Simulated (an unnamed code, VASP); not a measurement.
# CeHfZrSnO8: VASP beside the unnamed code, part 2 of 2

One calculation is typed for both programs; each brings its own data sets. How far apart do they land? Of the first pair: The structure shown is frame 39 of the unnamed code's trajectory.

VASP 6.6.1 and the unnamed code.

So far. Step 4 (Differences): The forces differ by 55 meV/Å r.m.s., which is 9.4 % of the r.m.s. force of 0.590 eV/Å (both taken over all components). Step 5 (unnamed code: dynamics, PBE): This is the run of step 2 again, met here at its other cell.

## (6) VASP: single point, PBE, pair 2

Level of this step: PBE, no spin polarisation; plane waves and PAW (Ce, O, Hf_pv, Sn_d, Zr_sv) (VASP).

The same cell, functional and mesh now go to VASP, with its own data sets.

Contents of INCAR:

```
SYSTEM = CeHfZrSnO8
PREC = Accurate
ENCUT = 520
EDIFF = 1E-06
NELM = 200
ISMEAR = 0
SIGMA = 0.01
LREAL = Auto
ALGO = Normal
GGA = PE
NBANDS = 456
LASPH = .TRUE.
LORBIT = 11
LWAVE = .FALSE.
LCHARG = .FALSE.
ISIF = 2
GGA_COMPAT = .FALSE.
EFERMI = MIDGAP
LMAXMIX = 6
NCORE = 2
```

Contents of POSCAR:

```
CeHfZrSnO8
1.0
   10.3100000000      0.0000000000      0.0000000000
    0.0000000000     10.3100000000      0.0000000000
    0.0000000000      0.0000000000     10.3100000000
Ce O Hf Sn Zr
8 64 8 8 8
Direct
    0.0029000970      0.9969059166      0.9998254122
    0.2599127061      0.9979825412      0.2548593598
    0.2537051406      0.2542192047      0.9898157129
    0.2536954413      0.2487778855      0.5033947624
    0.2490591659      0.5061978661      0.2443646945
    0.7532492726      0.2513094083      0.0155092144
    0.7488845781      0.0041610087      0.7424442289
    0.7474684772      0.7501551891      0.4940252182
    0.1369835112      0.1204655674      0.1044616877
    0.3925412221      0.3656450048      0.3554607177
    0.0993113482      0.3886323957      0.3958777886
    0.3939961203      0.1267701261      0.1359165858
    0.3914451988      0.1188263822      0.3920465567
    0.1226770126      0.3653152279      0.1414258002
    0.3898448109      0.3890785645      0.1008050436
    0.1216973812      0.1364985451      0.3612221145
    0.1461784675      0.0912415131      0.6022114452
    0.3733462658      0.3937148400      0.8448690592
    0.0905528613      0.3915906887      0.8800678952
    0.4016779825      0.1166246363      0.6482638215
    0.3853055286      0.1227837051      0.8752861300
    0.1270708050      0.3823957323      0.6520562561
    0.4024248303      0.3751309408      0.6108923375
    0.1155092144      0.1309020369      0.8380795344
    0.0950533463      0.6327740058      0.0909117362
    0.3734141610      0.8558001940      0.3791367604
    0.1062269641      0.8685257032      0.3947138700
    0.3684287100      0.6387584869      0.1295635306
    0.3932395732      0.6299515034      0.3979631426
    0.1261590689      0.8463239573      0.1404073715
[... 60 atom lines left out ...]
    0.4980601358      0.9917555771      0.5056450048
    0.7512027158      0.2471968962      0.4965373424
    0.7519980601      0.5053928225      0.2510960233
    0.4992919496      0.4949854510      0.4946071775
    0.4933656644      0.7459456838      0.7452764306
    0.7404558681      0.4970029098      0.7546653734
```

Contents of KPOINTS:

```
Automatic mesh
0
Gamma
1 1 1
0 0 0
```

PAW data sets: Ce, O, Hf_pv, Sn_d and Zr_sv (PBE family, release 64).

Launch:

```console
$ mpirun -np 8 vasp_gam
```

The log of the run:

```text
[... set-up lines as in an earlier step ...]
 entering main loop
       N       E                     dE             d eps       ncg     rms          rms(c)
DAV:   1     0.198051189651E+05    0.19805E+05   -0.32736E+05   912   0.250E+03
DAV:   2     0.455375788972E+04   -0.15251E+05   -0.14558E+05   960   0.812E+02
DAV:   3     0.177172991515E+03   -0.43766E+04   -0.38111E+04   976   0.358E+02
DAV:   4    -0.865001016915E+03   -0.10422E+04   -0.95434E+03  1064   0.161E+02
[...]
DAV: 101    -0.813901997039E+03    0.59381E-05   -0.62649E-06   784   0.132E-02    0.250E-02
DAV: 102    -0.813901996907E+03    0.13212E-06   -0.14400E-05   984   0.659E-03    0.212E-02
DAV: 103    -0.813901996581E+03    0.32641E-06   -0.12383E-06   560   0.328E-03
   1 F= -.81390200E+03 E0= -.81390200E+03  d E =0.000000E+00
```

Parts of OUTCAR (step 6):

```text
  Total       89.6663941     92.4187166    110.9919180     -3.9951266      4.6711196     -7.2523649
  in kB      131.0884088    135.1121858    162.2654068     -5.8407032      6.8289757    -10.6026453
  external PRESSURE =     142.8220005 kB  Pullay stress =       0.0000000 kB

 POSITION                                       TOTAL-FORCE (eV/Angst)
 -----------------------------------------------------------------------------------
      0.02990     10.27810     10.30820        -0.684838     -1.264230      0.415858
      2.67970     10.28920      2.62760        -0.251477     -0.236497     -0.655507
      2.61570      2.62100     10.20500         0.335535     -0.879547      0.528689
      2.61560      2.56490      5.19000         0.684418     -0.066919     -0.131003
      2.56780      5.21890      2.51940         0.515547     -0.162091      0.504213
      7.76600      2.59100      0.15990        -1.362103     -0.854042     -0.314791
      7.72100      0.04290      7.65460         0.320780     -0.047419      0.115120
      7.70640      7.73410      5.09340         0.549245      0.010962      0.715063
      1.41230      1.24200      1.07700         0.092269     -0.443066      0.435693
      4.04710      3.76980      3.66480        -2.101694      0.786473      0.113228
      1.02390      4.00680      4.08150         1.597824     -0.653657     -0.531634
      4.06210      1.30700      1.40130        -1.575741      0.307242     -0.004196
      4.03580      1.22510      4.04200        -0.669203     -0.274241     -0.256577
[...]
-----------------------------------------------------------------------------------
    total drift:                               -0.014517     -0.035724     -0.024423

  FREE ENERGIE OF THE ION-ELECTRON SYSTEM (eV)
  ---------------------------------------------------
  free  energy   TOTEN  =      -813.9019965807 eV

  energy  without entropy=     -813.9019965807  energy(sigma->0) =     -813.90199658

[... 2 parts as in an earlier step ...]

[... 1 further part left out ...]
[key lines of the parts left out:]
E-fermi :   6.9388
```

The run ends at a pressure of 14.28 GPa, with forces up to 3.0 eV/Å.

## (7) Differences

What differs besides the data sets and the points named for the pairs above, as far as they apply: the data sets hold 896 valence electrons in the unnamed code (on its default PAW (the set named soft_2) files) and 768 in VASP. Total energies have different zeros and are not compared.

Forces on 10 of the 96 atoms, those with the largest forces and the largest differences (eV/Å; atoms numbered as in POSCAR):

```tsv
atom	unnamed code x, y, z	VASP x, y, z
O21	-1.744, 0.616, 1.715	-1.697, 0.546, 1.774
O22	0.289, -1.377, -1.979	0.289, -1.381, -2.022
O25	1.283, -1.196, 0.980	1.351, -1.038, 1.048
O30	1.875, 2.557, -0.010	1.832, 2.424, -0.007
O40	0.113, -1.439, -0.496	0.051, -1.253, -0.422
O41	1.872, 1.367, -1.258	1.869, 1.226, -1.268
O47	-1.580, -1.662, 0.721	-1.556, -1.737, 0.808
O57	-0.205, -0.714, -0.086	-0.302, -0.841, -0.156
O63	1.172, 1.904, -0.953	1.237, 1.924, -0.828
Hf74	-1.260, 2.338, -0.313	-1.264, 2.336, -0.309
```

The forces differ by 58 meV/Å r.m.s., which is 6.8 % of the r.m.s. force of 0.852 eV/Å (both taken over all components). VASP's last cycles still show a density residual of 2e-03, so its state may not be settled.

## (8) the unnamed code: dynamics, PBE

One frame of this run of dynamics is then solved in both programs, so the motion causes no difference.

The structure compared here is frame 118 of the unnamed code's trajectory.

This is the run of step 2 again, met here at its other cell.

## (9) VASP: single point, PBE, pair 3

The same cell, functional and mesh now go to VASP, with its own data sets.

INCAR is that of step 6.

Contents of POSCAR:

```
CeHfZrSnO8
1.0
   10.3100000000      0.0000000000      0.0000000000
    0.0000000000     10.3100000000      0.0000000000
    0.0000000000      0.0000000000     10.3100000000
Ce O Hf Sn Zr
8 64 8 8 8
Direct
    0.9970320078      0.9996217265      0.0014839961
    0.2612415131      0.9962269641      0.2533850630
    0.2559165858      0.2514064016      0.9961881668
    0.2593404462      0.2422890398      0.4943452958
    0.2511348206      0.5009990301      0.2489427740
    0.7435208535      0.2490009699      0.0131134821
    0.7522793404      0.0016003880      0.7469156159
    0.7473617847      0.7506304559      0.5023278371
    0.1365955383      0.1057129001      0.0949272551
    0.3663433560      0.3563433560      0.3515033948
    0.1068283220      0.3815809893      0.3918234724
    0.3864791465      0.1473229874      0.1479825412
    0.4032492726      0.1049175558      0.3903006790
    0.1286905917      0.3535499515      0.1519301649
    0.3877109602      0.3935402522      0.1028806984
    0.1318137730      0.1367313288      0.3484190107
    0.1628322017      0.0762754607      0.5766440349
    0.3610087294      0.3891270611      0.8433850630
    0.1126091174      0.3870417071      0.8945198836
    0.4023569350      0.1292531523      0.6514936954
    0.3802618817      0.1062754607      0.9024248303
    0.1259650824      0.3593598448      0.6420077595
    0.3756935015      0.3800872939      0.6017846751
    0.1335693501      0.1331037827      0.8275751697
    0.1259553831      0.6139961203      0.0991367604
    0.3892725509      0.8497090204      0.3448011639
    0.1299709020      0.8884772066      0.4010184287
    0.3690397672      0.6644713870      0.1450242483
    0.3732492726      0.6111542192      0.3977594568
    0.1341416101      0.8553346266      0.1509796314
[... 60 atom lines left out ...]
    0.5035499515      0.9888263822      0.5072938894
    0.7559747818      0.2474102813      0.4959262852
    0.7521629486      0.4992240543      0.2507177498
    0.4949466537      0.4958583899      0.4898933075
    0.4991658584      0.7510378274      0.7490106693
    0.7358098933      0.4996605238      0.7462366634
```

KPOINTS is that of step 6.

Launch:

```console
$ mpirun -np 8 vasp_gam
```

The log of the run:

```text
[... set-up lines as in an earlier step ...]
 entering main loop
       N       E                     dE             d eps       ncg     rms          rms(c)
DAV:   1     0.197627711467E+05    0.19763E+05   -0.32764E+05   912   0.251E+03
DAV:   2     0.449770354476E+04   -0.15265E+05   -0.14587E+05   944   0.810E+02
DAV:   3     0.167186161920E+03   -0.43305E+04   -0.37962E+04   984   0.357E+02
DAV:   4    -0.866481193926E+03   -0.10337E+04   -0.94677E+03  1080   0.159E+02
[...]
DAV:  39    -0.815442875160E+03    0.33855E-03   -0.13148E-04  1408   0.681E-02    0.885E-02
DAV:  40    -0.815442855477E+03    0.19684E-04   -0.75871E-05  1128   0.142E-02    0.777E-02
DAV:  41    -0.815442854695E+03    0.78212E-06   -0.46050E-06   760   0.357E-03
   1 F= -.81544285E+03 E0= -.81544285E+03  d E =0.000000E+00
```

Hardware: 8 MPI ranks of Intel Xeon Platinum 8488C (Sapphire Rapids), shared host.

OUTCAR, selected parts (step 9):

```text
  Total       89.7159368    107.0475286    127.3460487      4.5562929     -2.8086873     -3.2206807
  in kB      131.1608381    156.4988793    186.1744419      6.6611040     -4.1061800     -4.7084965
  external PRESSURE =     157.9447198 kB  Pullay stress =       0.0000000 kB

 POSITION                                       TOTAL-FORCE (eV/Angst)
 -----------------------------------------------------------------------------------
     10.27940     10.30610      0.01530         0.186284     -0.400914     -0.483500
      2.69340     10.27110      2.61240        -0.895048     -0.500357     -1.010596
      2.63850      2.59200     10.27070        -0.494135     -0.045189      0.566729
      2.67380      2.49800      5.09670        -0.235364      0.284931      0.468224
      2.58920      5.16530      2.56660        -0.567763      0.972723     -0.799244
      7.66570      2.56720      0.13520         1.409724      0.041785     -1.400020
      7.75600      0.01650      7.70070         0.623509     -0.074633     -0.020680
      7.70530      7.73900      5.17900         0.531666     -0.244436     -0.063279
      1.40830      1.08990      0.97870         1.032491      0.960973      0.732336
      3.77700      3.67390      3.62400         1.086308      0.020035      0.179446
      1.10140      3.93410      4.03970        -0.935607      1.059750      0.654247
      3.98460      1.51890      1.52570        -0.891227     -1.609644     -1.704878
[...]
9.00350      1.01620      4.10220         0.637579      0.833110      0.670958
[...]
-----------------------------------------------------------------------------------
    total drift:                                0.004508      0.033304      0.008143

  FREE ENERGIE OF THE ION-ELECTRON SYSTEM (eV)
  ---------------------------------------------------
  free  energy   TOTEN  =      -815.4428546946 eV

  energy  without entropy=     -815.4428546946  energy(sigma->0) =     -815.44285469

[... 2 parts as in an earlier step ...]

[... 1 further part left out ...]
[key lines of the parts left out:]
E-fermi :   7.1088
```

The run ends at a pressure of 15.79 GPa, with forces up to 3.1 eV/Å.

## (10) Side by side

What differs besides the data sets and the points named for the pairs above, as far as they apply: the data sets hold 896 valence electrons in the unnamed code (on its default PAW (the set named soft_2) files) and 768 in VASP. Total energies have different zeros and are not compared.

Forces on 10 of the 96 atoms, those with the largest forces and the largest differences (eV/Å; atoms numbered as in POSCAR):

```tsv
atom	unnamed code x, y, z	VASP x, y, z
O12	-0.848, -1.513, -1.598	-0.891, -1.610, -1.705
O17	1.203, 0.952, 1.773	1.050, 0.891, 1.693
O26	-0.905, 1.012, 2.179	-0.933, 1.042, 2.216
O38	1.309, 1.542, -1.521	1.160, 1.464, -1.480
O40	1.401, -1.786, 0.342	1.318, -1.631, 0.356
O59	-0.495, -0.395, -0.575	-0.384, -0.346, -0.711
Hf74	-2.186, -1.276, -0.294	-2.142, -1.287, -0.324
Sn87	2.420, -1.349, 0.364	2.437, -1.362, 0.375
Zr90	1.869, 1.712, 1.631	1.916, 1.763, 1.671
Zr95	-1.353, -1.746, 0.811	-1.382, -1.770, 0.833
```

The forces differ by 58 meV/Å r.m.s., which is 7.2 % of the r.m.s. force of 0.810 eV/Å (both taken over all components). VASP's last cycles still show a density residual of 8e-03, so its state may not be settled.

## (11) Summary of results

```json
{
 "r.m.s. force difference (single point, PBE, pair 1)": "9.4 % of the r.m.s. force",
 "r.m.s. force difference (single point, PBE, pair 2)": "6.8 % of the r.m.s. force",
 "r.m.s. force difference (single point, PBE, pair 3)": "7.2 % of the r.m.s. force"
}
```

**Reading.** The r.m.s. force difference is 9.4 % of the r.m.s. force (single point, PBE, pair 1), beyond the 3 % picked in this series as the mark of a large difference. The data sets hold unlike numbers of valence electrons (896 in the unnamed code and 768 in VASP), so part of the differences may come from the potentials. What causes the difference of the single point, PBE, pair 1 pair stays open here. What causes the difference of the single point, PBE, pair 2 pair stays open here. What causes the difference of the single point, PBE, pair 3 pair stays open here. Such differences can come from data sets, numerical settings and the points named under the comparisons, not from the functional's error against experiment.

[Lines on the potential files, build, host, timing and source positions are cut from VASP's logs without a mark.]

[Logs are printed without paths, hosts, clocks, repeated set-up lines and the standing remarks that a program may print on its own settings, such as how far it seeks lower states.]

[Hosts, paths, dates, database ids (printed as entryN), source tags and the programs' standing remarks are cut or masked in the printed files.]

[VASP runs that did not converge can be left out without a line of their own.]
